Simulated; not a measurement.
# LuSi2Ir2: relaxing cell and atoms

Wanted: the geometry at rest of LuSi2Ir2 (a known structure type filled with other elements, at an estimated volume), relaxing cell and atoms, and its electronic structure there.

Program: an electronic-structure code. Level of theory: DFT, r2SCAN, no spin polarisation, plane waves, PAW. These are calculated values, not measurements.

**1. Geometry**

It takes space group I4/mmm (No. 139, tetragonal). The conventional cell has a = 4.160 Å, b = 4.160 Å, c = 9.472 Å, α = 90.00°, β = 90.00°, γ = 90.00°. Lu (site symmetry 4/mmm) has 8 Ir at 3.15 Å and 10 Si at 3.16 to 3.58 Å as nearest neighbours. Si (site symmetry 4mm) has 1 Si at 2.31 Å and 4 Ir at 2.41 Å and 4 Lu at 3.16 Å as nearest neighbours. Ir (site symmetry -4m2) is surrounded by 4 Si at 2.41 Å.

Its coordinates follow in the input file.

It starts from an earlier solution of the starting cell (checkpoint.read).

**2. The walk to rest**

Input file input.yaml:

```yaml
crystal:
  lattice:
    - [0.0, 4.160072, 0.0]
    - [4.160072, 0.0, 0.0]
    - [2.080036, 2.080036, -4.736197]
  atoms:
    - { symbol: Lu, position: [0.0, 0.0, 0.0] }
    - { symbol: Si, position: [0.378, 0.378, 0.244] }
    - { symbol: Si, position: [0.622, 0.622, 0.756] }
    - { symbol: Ir, position: [0.75, 0.25, 0.5] }
    - { symbol: Ir, position: [0.25, 0.75, 0.5] }
  symmetry: { tolerance: 0.0003 }
kpoints:
  mp_grid: { grid: [7, 7, 7], shift: [0, 0, 0] }
magnetization:
  spin_polarized: false
scf:
  occupations: { method: fermi_dirac }
  lower_state_search: "off"
hamiltonian:
  pseudopotentials: { kind: paw }
  xc: r2scan
basis:
  ecutwfc: 500
  fft_grid_basis: typed
relax:
  max_steps: 40
  cell: { p_target: 0.0 }
output:
  forces: true
  stress: true
  eigenvalues: true
  bader: true
  populations: true
  elf: true
  write_potential: true
  volumetric_format: npy
  dos:
    e_range: [-12, 8]
    de: 0.05
    projected: { site_lists: { Ir: [Ir], Lu: [Lu], Si: [Si] } }
checkpoint:
  read: saved_state
```

Launch:

```bash
dft run input.yaml --threads 2 --pin off --max-ram 2560MiB --backend cpu --events-out ev --progress --plain --runs-dir out
```

Output, shortened:

```text
Warning: RAYON_NUM_THREADS=2 ignored (pool sized by the plan → 2); use --threads N
Lu: projections on atomic orbitals take those of the free atom [Kr 4d10] 4f14 5s2 5p6 5d1 6s2, of charge +0.00 (hamiltonian.pseudopotentials.projection_atoms); the dataset's partial waves leave at most 5.1e-5 of an orbital's norm unspanned inside its sphere
[...]
Pseudopotentials: kind: paw
Pseudopotential: Lu, paw, valence charge 25, recommended cutoff 500 eV (meta_gga), Lu.paw
Pseudopotential: Si, paw, valence charge 4, recommended cutoff 500 eV (meta_gga), Si.paw
Pseudopotential: Ir, paw, valence charge 17, recommended cutoff 500 eV (meta_gga), Ir.paw
Functional definition: r2SCAN
[...]
Crystal: 5 atoms, lattice volume = 81.966 Å³
Basis set: ecut = 500 eV, 2065 PW (Γ), exchange–correlation on 128×128×180 points (64 copies of the dense FFT grid, shifted against one another)
Bands: 41, of which v1, the nominal top of the filled ones, is band 34 counted from 1 (33 counted from 0)
Symmetry: 16 space group operations
Space group: I4/mmm (ITA 139), of the structure as read, at distance tolerance 1.3e-3 Å
k-points: 40 of 343
[...]
SCF iter   1: F=-39924.743157 eV  HF=-39924.743098 eV  |F-HF|=5.94e-5  |Δ(HF+E_count)|=         —  Δρ=1.94e-3  dr2=3.54e-3  dr2_τ=1.38e-3  ethr=4.20e-6  ⟨swp⟩=3.0  Hψ=11464  notcnv=0
[...]
relax step   1: F+E_penalty+E_count = -39924.74498724 eV  Δ(F+E_penalty+E_count) = +0.000e0 eV  max|allowed force component| = 6.724e-2 eV/Å  Δτ_max = 0.0000 Å  P = -4.305 GPa  Ω = 81.966 Å³  (8 SCF iters, dr2 threshold 1.00e-7 eV, accepted)
[...]
relax step   3: F+E_penalty+E_count = -39924.92803515 eV  Δ(F+E_penalty+E_count) = -6.682e-2 eV  max|allowed force component| = 2.533e-1 eV/Å  Δτ_max = 0.0273 Å  P = -0.606 GPa  Ω = 80.189 Å³  energy of the carried Pulay correction = +6.764e-4 eV  (8 SCF iters, dr2 threshold 5.00e-7 eV, accepted)
[...]
relax step   4: F+E_penalty+E_count = -39924.93060222 eV  Δ(F+E_penalty+E_count) = -2.567e-3 eV  max|allowed force component| = 9.342e-2 eV/Å  Δτ_max = 0.0048 Å  P = -0.275 GPa  Ω = 80.137 Å³  energy of the carried Pulay correction = +6.965e-4 eV  (5 SCF iters, dr2 threshold 5.00e-7 eV, accepted)
[...]
SCF iter   1: F=-39924.930985 eV  HF=-39924.930888 eV  |F-HF|=9.69e-5  |Δ(HF+E_count)|=         —  Δρ=1.99e-4  dr2=3.25e-5  dr2_τ=1.34e-4  ethr=4.44e-8  ⟨swp⟩=3.0  Hψ=8410  notcnv=0
```

**3. The output, continued**

Output, continued:

```text
preconditioner: auto → Kerker (q_TF=auto, 2.649 Å⁻¹)  [metal: Δε(μ)=0.057 eV  Ē_g=11.203 eV  σ=0.100 eV  W_gap=0.14  n_scr=32 (ndim 8)  ℏωp=29.1 eV  f_vac=0.000  D(μ)=1.83/eV (n_scr^D=10)]
SCF iter   2: F=-39924.930994 eV  HF=-39924.931000 eV  |F-HF|=6.01e-6  |Δ(HF+E_count)|=   1.11e-4  Δρ=1.27e-4  dr2=1.39e-5  dr2_τ=3.74e-7  ethr=4.44e-8  ⟨swp⟩=2.0  Hψ=2892  notcnv=0
SCF iter   3: F=-39924.930994 eV  HF=-39924.930998 eV  |F-HF|=4.35e-6  |Δ(HF+E_count)|=   1.87e-6  Δρ=4.63e-5  dr2=1.80e-6  dr2_τ=5.36e-7  ethr=2.07e-8  ⟨swp⟩=2.0  Hψ=2505  notcnv=0
SCF iter   4: F=-39924.930996 eV  HF=-39924.930997 eV  |F-HF|=5.39e-7  |Δ(HF+E_count)|=   1.02e-6  Δρ=2.20e-5  dr2=2.64e-7  dr2_τ=9.43e-8  ethr=7.46e-10  ⟨swp⟩=15.2  Hψ=20048  notcnv=0
SCF iter   5: F=-39924.930997 eV  HF=-39924.930997 eV  |F-HF|=4.24e-8  |Δ(HF+E_count)|=   1.19e-7  Δρ=1.11e-5  dr2=7.27e-8  dr2_τ=5.03e-9  ethr=3.94e-10  ⟨swp⟩=10.6  Hψ=14700  notcnv=0
SCF 5 converged in 5 iterations: F = -39924.930997 eV  dr2 = 7.27e-8
relax step   5: F+E_penalty+E_count = -39924.93099684 eV  Δ(F+E_penalty+E_count) = -3.946e-4 eV  max|allowed force component| = 6.025e-6 eV/Å  Δτ_max = 0.0028 Å  P = +0.036 GPa  Ω = 80.061 Å³  energy of the carried Pulay correction = +7.259e-4 eV  (5 SCF iters, dr2 threshold 5.00e-7 eV, accepted)
Crystal: 5 atoms, lattice volume = 80.078 Å³
iter 1 solved again at ethr=3.19e-9 eV; its pass at ethr=3.10e-3 eV (dr2=2.13e-6 eV) is discarded
SCF iter   1: F=-39924.930991 eV  HF=-39924.930988 eV  |F-HF|=2.60e-6  |Δ(HF+E_count)|=         —  Δρ=3.41e-5  dr2=2.09e-6  dr2_τ=4.87e-6  ethr=3.19e-9  ⟨swp⟩=2.2  Hψ=7781  notcnv=0
preconditioner: auto → Kerker (q_TF=auto, 2.648 Å⁻¹)  [metal: Δε(μ)=0.059 eV  Ē_g=11.201 eV  σ=0.100 eV  W_gap=0.15  n_scr=32 (ndim 8)  ℏωp=29.0 eV  f_vac=0.000  D(μ)=1.83/eV (n_scr^D=10)]
SCF iter   2: F=-39924.930992 eV  HF=-39924.930992 eV  |F-HF|=2.20e-7  |Δ(HF+E_count)|=   4.15e-6  Δρ=1.52e-5  dr2=3.49e-7  dr2_τ=5.23e-8  ethr=3.11e-9  ⟨swp⟩=2.0  Hψ=2718  notcnv=0
SCF iter   3: F=-39924.930992 eV  HF=-39924.930992 eV  |F-HF|=6.17e-8  |Δ(HF+E_count)|=   3.31e-8  Δρ=7.56e-6  dr2=7.98e-8  dr2_τ=3.56e-9  ethr=5.20e-10  ⟨swp⟩=2.1  Hψ=2521  notcnv=0
SCF iter   4: F=-39924.930992 eV  HF=-39924.930992 eV  |F-HF|=3.91e-8  |Δ(HF+E_count)|=   2.54e-9  Δρ=4.32e-6  dr2=1.19e-8  dr2_τ=2.48e-9  ethr=1.19e-10  ⟨swp⟩=2.1  Hψ=2965  notcnv=0
SCF iter   5: F=-39924.930992 eV  HF=-39924.930992 eV  |F-HF|=1.59e-9  |Δ(HF+E_count)|=   1.06e-8  Δρ=1.61e-6  dr2=1.83e-9  dr2_τ=1.90e-10  ethr=1.01e-11  ⟨swp⟩=10.3  Hψ=13249  notcnv=0
SCF 6 converged in 5 iterations: F = -39924.930992 eV  dr2 = 1.83e-9
relax step   6: F+E_penalty+E_count = -39924.93099201 eV  Δ(F+E_penalty+E_count) = +4.827e-6 eV  max|allowed force component| = 1.197e-4 eV/Å  Δτ_max = 0.0001 Å  P = -0.006 GPa  Ω = 80.078 Å³  energy of the carried Pulay correction = +7.190e-4 eV  (5 SCF iters, dr2 threshold 6.78e-9 eV, accepted)
Basis set: ecut = 500 eV, 2065 PW (Γ), exchange–correlation on 120×120×180 points (64 copies of the dense FFT grid, shifted against one another)
Initial wavefunctions: pseudopotential atomic-orbital guess (no wavefunctions were taken with the density)
iter 1 solved again at ethr=1.13e-7 eV; its pass at ethr=3.10e-3 eV (dr2=7.55e-5 eV) is discarded
SCF iter   1: F=-39924.930538 eV  HF=-39924.930319 eV  |F-HF|=2.19e-4  |Δ(HF+E_count)|=         —  Δρ=2.21e-4  dr2=1.92e-6  dr2_τ=1.72e-5  ethr=1.13e-7  ⟨swp⟩=4.0  Hψ=13028  notcnv=0
preconditioner: auto → Kerker (q_TF=auto, 2.648 Å⁻¹)  [metal: Δε(μ)=0.058 eV  Ē_g=11.201 eV  σ=0.100 eV  W_gap=0.14  n_scr=32 (ndim 8)  ℏωp=29.0 eV  f_vac=0.000  D(μ)=1.83/eV (n_scr^D=10)]
SCF iter   2: F=-39924.930544 eV  HF=-39924.930480 eV  |F-HF|=6.44e-5  |Δ(HF+E_count)|=   1.61e-4  Δρ=1.12e-4  dr2=4.72e-7  dr2_τ=3.32e-6  ethr=2.86e-9  ⟨swp⟩=2.0  Hψ=2921  notcnv=0
SCF iter   3: F=-39924.930544 eV  HF=-39924.930544 eV  |F-HF|=2.67e-8  |Δ(HF+E_count)|=   6.46e-5  Δρ=6.98e-6  dr2=1.21e-8  dr2_τ=4.12e-9  ethr=7.05e-10  ⟨swp⟩=2.0  Hψ=2733  notcnv=0
SCF iter   4: F=-39924.930544 eV  HF=-39924.930544 eV  |F-HF|=2.43e-8  |Δ(HF+E_count)|=   4.28e-8  Δρ=3.18e-6  dr2=4.72e-9  dr2_τ=8.65e-10  ethr=1.80e-11  ⟨swp⟩=3.0  Hψ=3284  notcnv=0
SCF iter   5: F=-39924.930544 eV  HF=-39924.930544 eV  |F-HF|=2.98e-10  |Δ(HF+E_count)|=   6.91e-9  Δρ=6.61e-7  dr2=4.05e-10  dr2_τ=1.01e-10  ethr=7.04e-12  ⟨swp⟩=3.0  Hψ=3233  notcnv=0
SCF iter   6: F=-39924.930544 eV  HF=-39924.930544 eV  |F-HF|=2.91e-11  |Δ(HF+E_count)|=  6.98e-10  Δρ=3.32e-7  dr2=1.35e-10  dr2_τ=2.77e-12  ethr=1.00e-12  ⟨swp⟩=8.2  Hψ=10676  notcnv=0
SCF iter   7: F=-39924.930544 eV  HF=-39924.930544 eV  |F-HF|=2.91e-11  |Δ(HF+E_count)|=  5.09e-11  Δρ=1.67e-7  dr2=1.26e-11  dr2_τ=9.05e-13  ethr=1.00e-12  ⟨swp⟩=7.0  Hψ=8738  notcnv=0
SCF 7 converged in 7 iterations: F = -39924.930544 eV  dr2 = 1.26e-11
relax step   7: F+E_penalty+E_count = -39924.93054439 eV  Δ(F+E_penalty+E_count) = +4.476e-4 eV  max|allowed force component| = 1.582e-4 eV/Å  Δτ_max = 0.0000 Å  P = -0.013 GPa  Ω = 80.078 Å³  stress off target by 1.79e-2 GPa  SCF on the basis re-selected at this cell (its energy is not comparable with the rows above)  (7 SCF iters)
basis re-selected at this cell: Δ(F+E_penalty+E_count) = +4.476e-4 eV, ΔP = -0.007 GPa vs the last step (what re-selecting the basis moved, of the pressure what is left beyond the Pulay correction that the steps carried, after the strain that the cell walked since its last selection, with what the two solves' SCF thresholds leave and, on support functions, any second-order correction that the steps lacked; it is no measure of the basis error at this ecutwfc). The dense FFT grid was sized anew with the basis: this SCF ran on 30×30×45 points, the steps before it on 32×32×45, so part of this shift can come from that change (see relax.cell in the input reference). This SCF's stress stands 1.79e-2 GPa from its target on what of the cell is left free (relax.cell.stress_tol is 5.00e-2 GPa) and its largest allowed force component is 1.58e-4 eV/Å (relax.f_tol is 1.00e-2 eV/Å): within both
SCF converged after 7 iterations
Free energy (F): -39924.930544 eV
Harris-Foulkes:  -39924.930544 eV  (|F-HF|=2.91e-11)
Internal energy: -39924.873494 eV  (E = F + TS)
E sigma→0 (E₀):  -39924.902019 eV
Entropy (-TS):   -0.057050 eV (-11.410 meV/atom)
Fermi energy:    17.937596 eV
--- Per-component energies (eV) ---
  E_band       = -285.512197
  E_kinetic    = 1758.708039
  E_local      = -9951.719485  (includes V_loc(G=0)·N_el)
  E_nonlocal   = 764.450066
  E_hartree    = 4135.178273
  E_xc         = -834.688344
  E_vxc        = -1068.853444  (∫ρ·V_xc dr)
  E_paw        = -26921.754966  (= ΣΔE_a)
  E_vpaw       = -120.909564  (= ΣTr[D̂ρ^β])
  E_aug_tail   = -0.000027  (compensation charges beyond the density's cutoff)
  E_vtau       = 62.455680  (kinetic-family band-sum trace: ∫τ·v_τ [+ j·A + Jᵃ·Aᵃ] dr)
  E_ewald      = -8874.937921
  E_core_change = -0.109130  (= ΣΔE_core)
  E_smearing   = -0.057050  (= −TS)
  E_closure    = 0.000000  (closes the sum)
  Σ components = -39924.930544   (vs F -39924.930544, Δ=0.00e0)
--- Forces (eV/Å), atoms counted from 1 ---
  atom   1  Lu     0.00000000    -0.00000000     0.00000000
  atom   2  Si     0.00000000     0.00000000     0.00015815
  atom   3  Si    -0.00000000     0.00000000    -0.00015815
  atom   4  Ir    -0.00000000    -0.00000000     0.00000000
  atom   5  Ir     0.00000000     0.00000000    -0.00000000
  max |Σ_I F_I| component: 2.37e-30 eV/Å
--- Stress (GPa, compression-positive) ---
       -0.017863       0.000000       0.000000
        0.000000      -0.017863       0.000000
        0.000000       0.000000      -0.003396
  P = ⅓ Tr σ = -0.0130 GPa (-0.130 kbar)
--- Band table (eV; the first three rows and the last of 40) ---
  k-point 0: bands = ["-76.6090", "-76.5835", "-40.1976", "-33.1025", "-33.1025", "-32.8526", "-32.8526", "-32.8148", "-32.7564", "-10.2374", "-10.2374", "-10.2015", "5.1566", "8.7752", "10.1931", "11.9527", "11.9527", "12.0611", "12.6124", "12.6418", "12.6418", "12.6627", "12.6775", "12.7773", "12.7773", "14.0765", "14.8938", "14.8938", "15.3779", "15.5786", "16.6487", "16.7314", "16.7314", "17.3751", "18.7268", "20.2978", "20.2978", "21.0759", "21.6280", "22.2511", "22.8094"]
  k-point 1: bands = ["-76.6090", "-76.5835", "-40.1976", "-33.1025", "-33.1025", "-32.8526", "-32.8526", "-32.8147", "-32.7564", "-10.2372", "-10.2372", "-10.2037", "5.2952", "8.4646", "10.3319", "11.9722", "11.9722", "12.0594", "12.6189", "12.6383", "12.6383", "12.6647", "12.6748", "12.7585", "12.7585", "13.8133", "14.8049", "14.8049", "14.9655", "15.9455", "16.6838", "16.7846", "16.7846", "17.9716", "18.7268", "20.6245", "20.6245", "20.9641", "21.9526", "22.2666", "22.8772"]
  k-point 2: bands = ["-76.6090", "-76.5835", "-40.1977", "-33.1025", "-33.1025", "-32.8526", "-32.8526", "-32.8144", "-32.7563", "-10.2365", "-10.2365", "-10.2087", "5.6913", "7.8174", "10.4583", "12.0248", "12.0248", "12.0559", "12.6081", "12.6281", "12.6281", "12.6365", "12.7020", "12.7122", "12.7122", "13.5071", "14.3912", "14.6027", "14.6027", "16.6992", "16.7002", "16.9565", "16.9565", "18.7266", "19.0767", "20.7319", "21.4318", "21.4318", "21.8012", "23.1048", "23.1048"]
  k-point 39: bands = ["-76.5968", "-76.5955", "-40.1955", "-33.1344", "-33.1219", "-32.8414", "-32.8288", "-32.7858", "-32.7832", "-10.2895", "-10.2841", "-10.1937", "7.3690", "9.5308", "10.2628", "10.6069", "12.6113", "12.6496", "12.6514", "12.6586", "12.6633", "12.6703", "12.6952", "12.9644", "13.4424", "13.6181", "13.6271", "14.1228", "14.1578", "14.8281", "15.3434", "15.9834", "16.1350", "16.2455", "18.9670", "19.2984", "21.3085", "22.1754", "22.1984", "22.8754", "23.5485"]
--- Relaxed structure (6 steps of the walk, 6 accepted, 1 SCFs on fresh bases) ---
  F+E_penalty+E_count = -39924.93054439 eV   max|allowed force component| = 1.582e-4 eV/Å   (the final SCF, on the basis selected at the relaxed cell)
  cell:  # Å, volume = 80.0782 Å³
    - [2.1211042896199215e-33, 4.041618725321993, -3.6888770254259505e-34]
    - [4.041618725321993, 1.0144411819921364e-33, -4.933873021507208e-33]
    - [2.0208093626609966, 2.0208093626609966, -4.902342626254612]
  atoms:
    - { symbol: Lu, position: [9.156732057264691e-20, 9.156732057264761e-20, -1.831346411452912e-19] }
    - { symbol: Si, position: [0.37938125087250835, 0.37938125087250835, 0.24123749825498322] }
    - { symbol: Si, position: [0.6206187491274914, 0.6206187491274914, 0.758762501745017] }
    - { symbol: Ir, position: [0.7499999999999998, 0.2499999999999999, 0.5000000000000001] }
    - { symbol: Ir, position: [0.2499999999999999, 0.7499999999999998, 0.5000000000000001] }
--- Löwdin populations: 5 sites ---
  site symbol       q [e]
     0     Lu     24.7293
     1     Si      4.1551
     2     Si      4.1551
     3     Ir     16.6957
     4     Ir     16.6957
  spilling = 0.008495 (of n_electrons = 67.000000)
--- Bader charges: 5 sites ---
  site symbol  charge [e]  shift [e]
     0     Lu      1.7780     0.0000
     1     Si      0.8137     0.0352
     2     Si      0.8137     0.0352
     3     Ir     -1.7027     0.0352
     4     Ir     -1.7027     0.0352
  estimated error of the sums over rays = 8.7e-4 e
```

Wall time 1.7 min (2 threads of Arm Neoverse V2, shared host); peak memory 0.68 GiB.

The steps of the relaxation:

```
step  energy from step 1 (eV/cell)  largest force component (eV/Å)  pressure (GPa)  volume (Å³)
   1                        0.0000                          0.0672           -4.30        81.97
   2                       -0.1162                          0.7784            2.78        78.67
   3                       -0.1830                          0.2533           -0.61        80.19
   4                       -0.1856                          0.0934           -0.27        80.14
   5                       -0.1860                          0.0000            0.04        80.06
   6                       -0.1860                          0.0001           -0.01        80.08
   7                       -0.1856                          0.0002           -0.01        80.08
```

Step 1 is the start. Step 7 repeats the geometry before on a plane-wave basis chosen anew for that cell, so the energy can jump there without any move; the table keeps such jumps.

| input's cell | before | after | change |
| --- | --- | --- | --- |
| a (Å) | 4.160 | 4.042 | -2.8 % |
| b (Å) | 4.160 | 4.042 | -2.8 % |
| c (Å) | 5.575 | 5.675 | +1.8 % |
| α (°) | 68.09 | 69.14 | +1.04° |
| β (°) | 68.09 | 69.14 | +1.04° |
| volume (Å³/atom) | 16.39 | 16.02 | -2.3 % |

The largest move, 0.01 Å, apart from the change of the cell, is shared by several atoms, Si3 among them.

**4. Density of states**

Counts of states in windows (eV from the Fermi level; tetrahedra), total and projected:

| from | to | total | Ir d | Lu d | Lu f | Si p |
| --- | --- | --- | --- | --- | --- | --- |
| -4.5 | -4.0 | 2.18 | 1.42 | 0.12 | 0.07 | 0.39 |
| -4.0 | -3.5 | 2.23 | 1.52 | 0.13 | 0.03 | 0.42 |
| -3.5 | -3.0 | 2.20 | 1.54 | 0.12 | 0.01 | 0.38 |
| -3.0 | -2.5 | 2.42 | 1.91 | 0.12 | 0.01 | 0.25 |
| -2.5 | -2.0 | 1.96 | 1.50 | 0.08 | 0.01 | 0.23 |
| -2.0 | -1.5 | 1.11 | 0.77 | 0.11 | 0.00 | 0.15 |
| -1.5 | -1.0 | 1.35 | 0.65 | 0.29 | 0.00 | 0.22 |
| -1.0 | -0.5 | 0.76 | 0.28 | 0.20 | 0.00 | 0.15 |
| -0.5 | 0.0 | 0.73 | 0.25 | 0.19 | 0.00 | 0.15 |
| 0.0 | 0.5 | 0.67 | 0.23 | 0.20 | 0.00 | 0.14 |
| 0.5 | 1.0 | 0.93 | 0.42 | 0.26 | 0.00 | 0.18 |
| 1.0 | 1.5 | 1.40 | 0.71 | 0.30 | 0.00 | 0.26 |
| 1.5 | 2.0 | 0.99 | 0.38 | 0.32 | 0.00 | 0.18 |
| 2.0 | 2.5 | 0.82 | 0.20 | 0.39 | 0.00 | 0.13 |

**5. How the electrons are shared**

By element, from the tables in the log (a charge is positive for electrons lost): Löwdin charges also hold the electrons that the projection spills.

```csv
element,atoms,Bader charge (e),Bader volume (Å³),Löwdin charge (e)
Lu,1,+1.78,13.9,+0.27
Si,2,+0.81,11.6,-0.15
Ir,2,-1.70,21.5,+0.30
```

The Löwdin projection spills 0.8 % of the electrons and depends on the orbitals chosen; where it disagrees with Bader's partition, neither is an observable.

**6. Real-space fields**

Maps in the plane spanned by a and b at height 0.500 along c (axes of the input's cell), one cell: a runs left to right (12 points from zero), b bottom to top (12 points), 90° apart. These are the smooth PAW fields, not the true ones near the nuclei.

Valence density. Ten steps from '0' (0.22 e/Å³) to '9' (8.85 e/Å³), finer at the low end (step k begins (100^(k/10) - 1)/99 of the way up):
```
247874211111
379997310001
489998410001
379997310001
247874211111
223432223432
211111247874
310001379997
410001489998
310001379997
211111247874
223432223432
```

ELF. Ten even steps from '0' (0.25) to '9' (0.66):
```
106960132223
069996022222
299099222122
069996022222
106960132223
310201310201
132223106960
022222069996
222122299099
022222069996
132223106960
310201310201
```

Atoms within 0.2 Å of the plane, in fractions of a and b: Ir at (0.75, 0.25), Ir at (0.25, 0.75).

Scans along the contacts give these minima of the density:

```
contact  length (Å)  minimum at (fraction)  density (e/Å³)  ELF
Si2–Si3       2.365             none clear               –    –
Si2–Ir4       2.386             none clear               –    –
```

```
fraction  Si2–Si3  Si2–Ir4
     0.2    0.283    0.267
     0.3    0.485    0.465
     0.4    0.543    0.541
     0.5    0.536    0.641
     0.6    0.543     1.14
     0.7    0.485     3.24
     0.8    0.283     6.97
```

(Smooth valence density in e/Å³ at fractions of each contact.)

**7. Results**

| quantity | value |
| --- | --- |
| moves | 5 |
| energy gained | 37.2 meV/atom |
| largest move | 0.01 Å (Si) |
| space group (0.01 Å), before / after | I4/mmm / I4/mmm |
| cell | a = 4.042 Å, b = 4.042 Å, c = 5.675 Å, α = 69.14°, β = 69.14°, γ = 90.00° |
| volume | 16.02 Å³/atom (-2.3 %) |
| pressure at the end | -0.01 GPa |
| formation energy (elements from separate runs) | -1.12 eV/atom |
| character | metal |
| density of states, mean within 0.25 eV of the Fermi level | 1.5 per eV per cell |
| Bader charges | Lu +1.78, Si +0.81, Ir -1.70 e |

What this shows: The volume shrank by 2.3 %, and the largest move of an atom is 0.01 Å apart from the change of the cell; the energy fell by 37.2 meV per atom. The run held to 16 symmetry operations, so a lower structure without them is not ruled out. It is a metal; within 0.25 eV of the Fermi level the density of states averages 1.5 per eV per cell, mostly Ir d (35 %), Lu d (28 %) and Si p (21 %). Against the elements' reference phases (Lu hcp, Si diamond, Ir fcc; separate runs with the same functional) the formation energy is -1.12 eV per atom, so it holds against falling apart into elements. By Bader's partition Lu gives up most (+1.78 e) and Ir takes most (-1.70 e).
